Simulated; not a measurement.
## What a trial cell of TaNbS4 relaxes into

All numbers below come from DFT PBE, scalar-relativistic, plane waves, PAW. Cutoff 420 eV, Γ-centred k mesh, Gaussian smearing, no spin polarisation in the final step.

TaNbS4 was placed on the sites of a reported MgInCu4 cell (F-43m, No. 216), with Ta in place of Mg, Nb in place of In, S in place of Cu, at a guessed volume.

```yaml
crystal:
  lattice:
    - [0.00000, 3.80558, 3.80558]
    - [3.80558, 0.00000, 3.80558]
    - [3.80558, 3.80558, 0.00000]
  atoms:
    - { symbol: Ta, position: [0.00000, 0.00000, 0.00000] }
    - { symbol: Nb, position: [0.75000, 0.75000, 0.75000] }
    - { symbol: S, position: [0.37500, 0.87500, 0.37500] }
    - { symbol: S, position: [0.37500, 0.37500, 0.87500] }
    - { symbol: S, position: [0.37500, 0.37500, 0.37500] }
    - { symbol: S, position: [0.87500, 0.37500, 0.37500] }
```

Cell and atoms relax at zero pressure; the relaxation can't lower the symmetry of the start. After a coarse first stage the cell is made exact in the group found at 0.06 Å.

The zero of energy is the elements' standard structures at the same level; no fitted shifts are applied.

**Question.** Which crystal results?

**Answer.** It keeps F-43m (No. 216). Conventional cell: a = 7.211 Å. Ta is coordinated by 12 S at 2.99 Å and 4 Nb at 3.12 Å; Nb has 12 S at 2.99 Å and 4 Ta at 3.12 Å; S has 6 S at 2.55 Å, 3 Ta at 2.99 Å and 3 Nb at 2.99 Å.

```xyz
6
Lattice="0.0000 3.6053 3.6053 3.6053 0.0000 3.6053 3.6053 3.6053 0.0000" Properties=species:S:1:pos:R:3 pbc="T T T"
Ta    0.0000    0.0000    0.0000
Nb    5.4079    5.4079    5.4079
S     4.5072    4.5072    2.7033
S     4.5072    2.7033    4.5072
S     2.7033    4.5072    4.5072
S     2.7033    2.7033    2.7033
```

**Question.** What are its volume, energy, density and gap?

**Answer.** The volume per atom is 15.62 Å³ and the density is 7.12 g/cm³. The energy over the elements is 0.97 eV/atom. The gap on the 10×10×10 mesh is 0 eV (a metal).

The final run used a 10×10×10 mesh on its 6-atom cell and 0.10 eV smearing. The k mesh leaves about 4 meV/atom of noise in metals. Spin–orbit coupling is left out. A structure relaxed within its symmetry needn't be a true minimum. The steps took of the order of 60 core-seconds in all.

Cost: 3 runs of about 0.94 core-minutes in all, on Arm Neoverse V2 (shared hosts).